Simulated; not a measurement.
Crystal: TiAs.

```
Ti As
1.0
     3.19461    0.00000    0.00000
     0.00000    3.19461    0.00000
     0.00000    0.00000    3.19461
Ti As
1 1
Direct
  0.50000 0.50000 0.50000
  0.00000 0.00000 0.00000
```

The cell was built by a generator and needn't be a form met in nature.

* Program: an electronic-structure code
* Task: relaxation of cell and atoms
* Functional: HSEsol
* Potentials or basis: built-in PAW
* Cutoff: 420 eV (not typed: the program's choice for these potentials)
* k mesh: 4 × 4 × 4
* Occupations: fermi-dirac, width 0.05 eV
* Spin: no spin polarisation

At the start: volume 16.30 Å³/atom.

**Question.** Where does the relaxation end?

**Answer.** It ends after 5 steps and the volume is 15.52 Å³/atom (-4.8 %); space group Pm-3m (No. 221, to 0.05 Å).

Step by step:
```csv
step,energy change (eV),largest force (eV/Å),volume (Å³)
1,0.0000,0.0000,32.60
2,-0.0058,0.0000,29.70
3,-0.0335,0.0000,31.14
4,-0.0336,0.0000,31.04
5,-0.0333,0.0000,31.04
```

Final structure:
```
CELL_PARAMETERS angstrom
3.14286 0.00000 0.00000
0.00000 3.14286 0.00000
0.00000 0.00000 3.14286
ATOMIC_POSITIONS crystal
Ti 0.50000 0.50000 0.50000
As 0.00000 0.00000 0.00000
```

Caveat: the k mesh is coarse (spacing up to 0.49 Å⁻¹), so the values aren't converged, least of all with exact exchange; the plane-wave basis is chosen anew once the cell has moved, so the energies of steps on either side of that aren't comparable; the PAW data sets come from PBE, with cores solved anew for the run's functional, which leaves a small shift of forces and pressure.

Timing: a run of the HSEsol cell relaxation behind this (2 atoms in its input) took 36 s (wall time) on 2 threads of Arm Neoverse V1, with a peak memory of 0.7 GiB. The command was `dft run input.yaml --threads 2 --pin off --max-ram 5632MiB --backend cpu --events-out ev --progress --plain --runs-dir out`. The host was shared, so the time is rough. The program was a development build.
